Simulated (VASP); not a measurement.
**TaSe2: work function with HSE06**

Sheet: TaSe2, a sheet with vacuum.

```
Se Ta
1.0
     3.40901    0.00000    0.00000
    -1.70450    2.95229    0.00000
     0.00000    0.00000   19.34000
Se Ta
2 1
Direct
  0.66667 0.33333 0.41357
  0.66667 0.33333 0.58643
  0.33333 0.66667 0.50000
```

The cell was built by a generator and needn't be a form met in nature.

```
Program                            : VASP 6.6.1
Task                               : work function
Functional                         : HSE06
Potentials or basis                : VASP PAW PBE potentials, release 64 (Se, Ta_pv)
Cutoff                             : 520 eV
k mesh                             : 6 × 6 × 1
Occupations                        : gaussian, width 0.08 eV
Spin                               : no spin polarisation
Grid for exact exchange (PRECFOCK) : Fast
Dipole correction                  : yes
Screening parameter                : 0.2 1/A
Further INCAR settings             : ALGO = Normal; EDIFF = 1e-07
```

* Largest force: 0.065 eV/Å
* Band gap on the k mesh: none (metal or under the smearing width)
* Work function of the upper face: 5.45 eV
* Work function of the lower face: 5.45 eV

Forces on the atoms (eV/Å):
```
Se   0.000  0.000  0.065
Se   0.000  0.000 -0.065
Ta   0.000  0.000  0.000
```

Levels at points of the mesh, in eV from the Fermi level:
```csv
k point,band 8,band 9,band 10,band 11,band 12,band 13,band 14,band 15
"(0.00, 0.00, 0.00)",-2.50,-2.26,-1.28,-1.28,0.83,3.71,3.71,3.86
"(0.50, 0.00, 0.00)",-4.47,-3.21,-2.22,-1.34,-0.61,3.82,4.22,4.65
```

It took 3.1 min on 4 MPI ranks on Intel(R) Xeon(R) Platinum 8488C (Sapphire Rapids) (shared host), peak memory 0.42 GiB a rank.

Caveat: the PAW data sets were made with another functional, which shifts forces and pressure a little. The run has no spin-orbit coupling, so splittings on Ta are missing.
